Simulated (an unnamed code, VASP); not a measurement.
# K in VASP and in the unnamed code

```
K
1.0
    -3.14360    2.59169    2.28344
     2.59169   -3.14360    2.28344
     5.75270    5.75270   -3.29426
K
2
Cartesian
  -2.9099 2.3580 2.2834
  0.9329 4.2679 0.6363
```

Alike in both runs: task single point; functional BLYP; k mesh 10 × 10 × 5; occupations fermi-dirac, width 0.1 eV; no spin polarisation.

|  | VASP | unnamed code |
| --- | --- | --- |
| version | VASP 6.6.1 | unnamed code |
| potentials or method | VASP PAW PBE potentials, release 64 (K_sv) | plane waves (420 eV) with PAW, scalar-relativistic |
| plane-wave cutoff (eV) | 520 | 420 |
| valence electrons in the cell | 18 | 18 |

|  | VASP | unnamed code | unnamed code less VASP |
| --- | --- | --- | --- |
| pressure (GPa) | 0.3 | 0.3 | +0.01 |

With one functional, cell and mesh, what is left measures potentials, basis and numerics.

Caveats: the PAW data sets were made with another functional, which shifts forces and pressure a little (VASP).
